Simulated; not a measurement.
# Two states of CrHgF$_{6}$

```xyz
8
Lattice="5.1404 -0.0545 0.0188 -2.6174 4.4572 0.0262 0.0488 -2.9152 4.7776" Properties=species:S:1:pos:R:3 pbc="T T T"
F    -0.8109    1.5195    3.9233
F     4.4498   -1.6666    3.7782
F     1.5979    0.1608    3.8426
F     3.5328    0.2710    0.9683
F    -1.5871    3.2717    1.1869
F     0.8080    1.4276    1.1110
Cr   -0.0635    0.1044    0.0311
Hg    2.6258   -1.4003    2.4266
```

Method: r2SCAN, with U_eff = 1.32 eV on Cr d (atomic projectors); PAW, plane waves to 500 eV, 4×5×4 (shifted by 0, 0.5, 0.5 steps) mesh, fermi-dirac occupations (width 0.1 eV), atoms fixed.

State A: Cr7 up (collinear spin). State B: no moments (no spin polarisation).

Q: Which state is lower, and how do they differ?

A: State A is lower by 246.3 meV an atom at zero smearing; in free energy at this smearing B lies +231.2 meV an atom from A.

```json
{"state": "A", "free energy (meV/atom)": "0.0", "largest moment in a small sphere (μB)": "1.70", "net moment (μB/cell)": "2.00", "gap on mesh (eV)": "0.43", "pressure (GPa)": "-2.9", "largest force (eV/Å)": "3.17"}
{"state": "B", "free energy (meV/atom)": "231.2", "largest moment in a small sphere (μB)": "0.00", "net moment (μB/cell)": "0.00", "gap on mesh (eV)": "metal", "pressure (GPa)": "-3.7", "largest force (eV/Å)": "3.36"}
```

Origin: a strained cell with displaced atoms, so it need not be a known compound. Caveats: an odd or shifted mesh can miss the band edges, so this level's true gap may be smaller; no spin-orbit coupling, which can shift this gap by tenths of an eV; atoms or cell far from equilibrium; the Fermi level lies in a narrow band between gaps, which spin or distortion may split; the k mesh is coarse if the cell is a metal.

Time and hardware: of two timed runs behind this (inputs of 8 atoms), the shorter took 79 s of wall time and the longer 3.1 min, on one thread (processor not recorded). The program was a development build.
